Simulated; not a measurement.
**Stiffness of RuN from strained cells**

```yaml
crystal:
  lattice:
    - [0.00000, 2.15263, 2.15263]
    - [2.15263, 0.00000, 2.15263]
    - [2.15263, 2.15263, 0.00000]
  atoms:
    - { symbol: Ru, position: [0.00000, 0.00000, 0.00000] }
    - { symbol: N, position: [0.50000, 0.50000, 0.50000] }
```

Atom numbers follow the list: Ru1, N2.

The structure comes from a relaxation in the same program, started in the rocksalt type, and has space group Fm-3m. Whether it is a known phase or the ground state wasn't checked.

Spin polarisation is left out, and whether a magnetic state lies lower isn't shown here.

The calculation used DFT, PBE, all-electron LAPW, scalar-relativistic.

The runs use a Γ-centred 14×14×14 k mesh, Fermi–Dirac smearing of 0.08 eV, basis error target 0.5 meV/atom, no spin polarisation.

The unstrained cell is at -0.07 GPa. Large strains and very small stresses are left out. Each strain is applied once, with fractional coordinates held (clamped ions), and σ below is the change of stress, positive in tension. One finite strain gives stress–strain coefficients at this pressure with an error of the order of the strain times third-order constants, a few per cent for each per cent of strain. In a metal the k mesh adds noise of tens of per cent to soft shears.

Problem. With z strained by +1.5 % at fixed volume, the run gives σzz − σxx = 1.05 GPa and εzz − εxx = 0.0224. Which stiffness follows?

Solution. C11 − C12 = (σzz − σxx)/(εzz − εxx) = 47 GPa.

Problem. With x and y strained by +1 %, z held, the run gives σxx = 5.74 GPa, σzz = 5.53 GPa and εxx = εyy = 0.0100. Which stiffness follows?

Solution. C12 = σzz/(2εxx) = 276 GPa and C11 + C12 = σxx/εxx = 574 GPa.

Problem. What do those two numbers (x and y strained by +1 %, z held) give for C11, and is the cell stable to tetragonal shear?

Solution. C11 = 574 − 276 = 298 GPa and C11 − C12 = 22 GPa: too near zero for one strain to settle the sign.

Problem. Scaling the volume by 0.9750 and 1.0250 gives 8.02 GPa and -7.08 GPa. Combine this with the best C11 − C12 to estimate C11 and C12.

Solution. B = −ΔP/Δln V = 302.0 GPa = (C11 + 2 C12)/3; with C11 − C12 = 46.7 GPa, C11 = B + (2/3)(C11 − C12) = 333 GPa and C12 = B − (C11 − C12)/3 = 286 GPa.

Time and hardware: 5 timed runs behind this (inputs of 2 atoms) took 16 to 56 s of wall time each (median 21 s), on one thread (processor not recorded). The program was a development build.
